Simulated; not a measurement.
## In2TeS: stable or not

The cell was found from a structure generator's guess, not taken from experiment.

The calculation used DFT PBE, scalar-relativistic, plane waves, PAW. Plane waves to 420 eV, a 6×10×6 mesh through Γ for the 8-atom cell and 0.10 eV Gaussian smearing; no spin polarisation.

```
CELL_PARAMETERS angstrom
8.39320 0.00000 0.00000
0.00000 4.23250 0.00000
0.00000 0.00000 6.40595
ATOMIC_POSITIONS crystal
In 0.25000 0.50000 0.07982
In 0.75000 0.50000 0.92018
In 0.00000 0.00000 0.50000
In 0.50000 0.00000 0.50000
Te 0.50000 0.00000 0.00000
Te 0.00000 0.00000 0.00000
S 0.25000 0.50000 0.48307
S 0.75000 0.50000 0.51693
```

Formation energies are uncorrected and refer to the elements' standard structures at the same level.

Question: These tests were run: energy against the elements; phonons on a 1×2×1 q mesh. What do they show?

Answer:

```json
{"test": "energy against the elements", "result": "−0.31 eV/atom"}
{"test": "phonons on a 1×2×1 q mesh", "result": "no imaginary mode on the mesh"}
```

It fails none of these tests. Whether a mixture of other phases lies lower isn't tested here.

These runs have no spin–orbit coupling, which can matter for Te. The reference forms of S and Te are held partly by dispersion forces, which this level lacks. The run for the phonons used a 6×10×6 k mesh and Fermi–Dirac smearing of 0.15 eV.

Wall times, where recorded: PBE single point (8 atoms), 3.7 s; PBE cell relaxation (8 atoms), 37 s; PBE phonon run, 20 min. They ran on 4 threads of Intel Xeon Platinum 8259CL (Skylake/Cascade Lake). Launch command: `dft run input.yaml --threads 4 --pin off --max-ram 8192MiB --backend cpu --events-out ev --progress --plain --runs-dir out`. This isn't a like-for-like benchmark. The hosts were shared, and the program was a development build.
